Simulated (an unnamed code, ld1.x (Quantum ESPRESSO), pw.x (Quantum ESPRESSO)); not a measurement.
Equation-of-state test of one PAW potential (Li)

ld1.x (Quantum ESPRESSO) 7.5 input, shortened:

```
&input
   title='Li', zed=3., rel=1, dft='PW', iswitch=3,
   config='[He] 2s1 2p0 3d-2'
 /
 &inputp
   pseudotype=3, lpaw=.true., tm=.true., lloc=-1, rcloc=1.65,
   nlcc=.false.,
   which_augfun='BESSEL', rmatch_augfun=0.80
 /
6
1S  1  0   2.00   0.00  1.00  1.10  0.0
2S  2  0   1.00   0.00  1.00  1.10  0.0
2P  2  1   0.00   0.00  3.65  4.40  0.0
2P  2  1   0.00   0.55  3.65  4.40  0.0
3D  3  2  -2.00   0.45  3.15  3.90  0.0
3D  3  2  -2.00   1.65  3.15  3.90  0.0
 &test
   configts(1)='1s2 2s1 2p0'
 /
```

Atomic tests: largest excitation error: -31 meV (all-electron minus pseudo) for 1s1 2s1 2p0, out of 4 test configurations; lowest eigenvalue of the overlap operator: -8.14 (p channel); it is negative, so in a basis up to 400 Ry S is not positive definite.

Crystal test: fcc Li in pw.x 7.5, no spin, 13³ k-points, Fermi–Dirac smearing 0.01 Ry, cutoffs 85/680 Ry. The lattice is a test structure that the element need not adopt, and mesh and smearing are coarse.

pw.x input:

```
&control
  calculation='scf', prefix='x', pseudo_dir='./', outdir='./tmp', tstress=.true., disk_io='none'
/
&system
  ibrav=0, nat=1, ntyp=1, ecutwfc=85, ecutrho=680, nbnd=8,
  occupations='smearing', smearing='fd', degauss=0.01
/
&electrons
  conv_thr=1e-09, mixing_beta=0.4, electron_maxstep=70
/
ATOMIC_SPECIES
Li 1.0 Li.UPF
CELL_PARAMETERS angstrom
  0.00000000 2.12028713 2.12028713
  2.12028713 0.00000000 2.12028713
  2.12028713 2.12028713 0.00000000
ATOMIC_POSITIONS crystal
Li 0.0000 0.0000 0.0000
K_POINTS automatic
13 13 13 0 0 0
```

```bash
pw.x < Li.scf.in > Li.scf.out
```

Task: How does the run end?

Result: Failed (cdiaghg: S matrix not positive definite). The atomic test gives a lowest overlap eigenvalue of -8.14 in the p channel. The largest radius (4.40 bohr) exceeds half the bond length (2.83 bohr), so the spheres overlap, which is one possible source of error among others. The ghost test of this file was not conclusive. Its overlap operator is not positive definite. The log shows:

```
Message from routine setup:
     using ibrav=0 with symmetry is DISCOURAGED, use correct ibrav instead
     lattice parameter (alat)  =       5.6664  a.u.
     unit-cell volume          =     128.6502 (a.u.)^3
     number of electrons       =         3.00
     number of Kohn-Sham states=            8
     kinetic-energy cutoff     =      85.0000  Ry
     charge density cutoff     =     680.0000  Ry
     scf convergence threshold =      1.0E-09
     Exchange-correlation= SLA  PW   NOGX NOGC
     number of k points=    84  Fermi-Dirac smearing, width (Ry)=  0.0100
     Error in routine cdiaghg (11):
     S matrix not positive definite
```
